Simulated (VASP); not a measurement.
Here is a VASP 6.6.1 calculation.

Contents of INCAR:

```
SYSTEM = EuO
PREC = Accurate
ENCUT = 600
EDIFF = 1E-6
ISMEAR = 0
SIGMA = 0.05
LREAL = .FALSE.
LASPH = .TRUE.
NELM = 200
ALGO = Normal
ISIF = 2
LWAVE = .FALSE.
LCHARG = .FALSE.
ISPIN = 2
MAGMOM = 7 -7 0 0
LORBIT = 11
LMAXMIX = 6
GGA = PE
NBANDS = 35
GGA_COMPAT = .FALSE.
```

Contents of KPOINTS:

```
regular mesh
0
G
  8 8 6
  0 0 0
```

The input POSCAR:

```
EuO
1.0
    0.0000000000      2.5302957811     -2.5302957811
    0.0000000000      2.5302957811      2.5302957811
    5.0605915622      0.0000000000      0.0000000000
Eu O
2 2
Direct
    0.0000000000      0.0000000000      0.0000000000
    0.5000000000      0.5000000000      0.5000000000
    0.0000000000      1.0000000000      0.5000000000
    0.5000000000      1.5000000000      1.0000000000
```

Potentials or basis: VASP PAW PBE potentials, release 64 (Eu, O).

Launch:

```sh
$ cat potpaw_PBE.64/Eu/POTCAR potpaw_PBE.64/O/POTCAR > POTCAR
$ mpirun -np 1 vasp_std > vasp.out
```

Task: What does it give for the site moments?

Result: Eu +6.47, -6.47; O +0.04, -0.04 μB.

Task: Predict the band gap on the k mesh.

Result: Zero (filled and empty bands overlap).

Stress tensor (GPa, compression positive):
```
-0.12  0.00  0.00
 0.00 -1.12  0.00
 0.00  0.00 -1.12
```

Caveat: spin-orbit coupling is left out, which moves the levels of the heavy elements; semilocal functionals describe open f shells poorly, which spoils levels, moments and volumes. The state reached can hang on the start; a lower one may exist.

**Measured values to compare with.**

From a printed reference work, monograph, for a bulk crystal of EuO at 300 K: band gap 1.115 eV (optical).

Measured gap of EuO: 1.115 eV (optical; 300 K; a printed reference work, monograph). This calculation gives 0.00 eV (-1.11 eV). So large a miss can be the level of theory's own, or it may mean another phase, state or a wrong row. Spin-orbit coupling on Eu is left out. The value is that of PBE on a finite k mesh, which can miss the band edges, without temperature or zero-point motion. Semilocal functionals fall short of measured gaps as a rule.

Time and hardware: the PBE single point behind this (4 atoms in its input) took 6.8 min (wall time) on one MPI rank of Intel Xeon Platinum 8488C (Sapphire Rapids). The host was shared with other jobs.
